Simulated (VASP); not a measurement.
# MnSb: DFT+U with U raised in steps, by symmetry

MnSb, P6_3/mmc (no. 194), 4 atoms in the cell. PBE, DFT+U, U raised in steps; PAW potentials Sb, Mn_pv (PBE set).

| Symmetry (ISYM) | U at once less U in steps (meV/atom) | Gap with U at once (eV) | Time (s) |
|---|---|---|---|
| 0 | 0.0 | 0.00 | 737 |
| 2 | 0.0 | 0.00 | 308 |

Limits: One magnetic order was run, so the gaps needn't be those of the ground state; other fillings of the same shell may lie lower.

## Input of the first row

INCAR.step1:
```
  ALGO = Normal
  AMIX = 0.2
  AMIX_MAG = 0.8
  BMIX = 1E-4
  BMIX_MAG = 1E-4
  EDIFF = 1E-6
  ENCUT = 520
  GGA = PE
  ISMEAR = 0
  ISPIN = 2
  ISYM = 0
  LASPH = True
  LCHARG = True
  LDAU = True
  LDAUJ = 0 0
  LDAUL = -1 2
  LDAUPRINT = 1
  LDAUTYPE = 2
  LDAUU = 0 0
  LMAXMIX = 4
  LORBIT = 11
  LREAL = False
  LWAVE = True
  MAGMOM = 0 0 5 5
  NELM = 200
  PREC = Accurate
  SIGMA = 0.05
```

INCAR.step2, as INCAR.step1 but for:
```
- LDAUU = 0 0
+ ICHARG = 1
+ ISTART = 1
+ LDAUU = 0 1
```

INCAR.step3, as INCAR.step2 but for:
```
- LDAUU = 0 1
+ LDAUU = 0 2
```

INCAR.step4 to INCAR.step7 change the same tag again: LDAUU = 0 3, 0 4, 0 5, 0 6.

INCAR.step8, as INCAR.step7 but for:
```
- ICHARG = 1
- ISTART = 1
- LCHARG = True
- LWAVE = True
+ LCHARG = False
+ LWAVE = False
```

KPOINTS:
```
k-points
0
Gamma
  5 5 4
```

POSCAR:
```
MnSb
1.0
    4.1500000000      0.0000000000      0.0000000000
   -2.0750000000      3.5940054257      0.0000000000
    0.0000000000      0.0000000000      5.7800000000
Sb Mn
2 2
Direct
    0.6666666667      0.3333333333      0.7500000000
    0.3333333333      0.6666666667      0.2500000000
    0.0000000000      0.0000000000      0.5000000000
    0.0000000000      0.0000000000      0.0000000000
```

Commands (each step's output is kept before the next begins):
```
cat potpaw_PBE.64/Sb/POTCAR potpaw_PBE.64/Mn_pv/POTCAR > POTCAR
cp INCAR.step1 INCAR
mpirun -np 4 vasp_std > vasp.out
cp INCAR.step2 INCAR
mpirun -np 4 vasp_std > vasp.out
cp INCAR.step3 INCAR
mpirun -np 4 vasp_std > vasp.out
cp INCAR.step4 INCAR
mpirun -np 4 vasp_std > vasp.out
cp INCAR.step5 INCAR
mpirun -np 4 vasp_std > vasp.out
cp INCAR.step6 INCAR
mpirun -np 4 vasp_std > vasp.out
cp INCAR.step7 INCAR
mpirun -np 4 vasp_std > vasp.out
rm WAVECAR CHGCAR CHG
cp INCAR.step8 INCAR
mpirun -np 4 vasp_std > vasp.out
```

Changes of the last row against the first:
```
(all steps)
- ISYM = 0
+ ISYM = 2
```

VASP 6.6.1 took 737 s on 4 cores (Intel Xeon Platinum 8259CL @ 2.50GHz (Skylake/Cascade Lake)), a shared host.
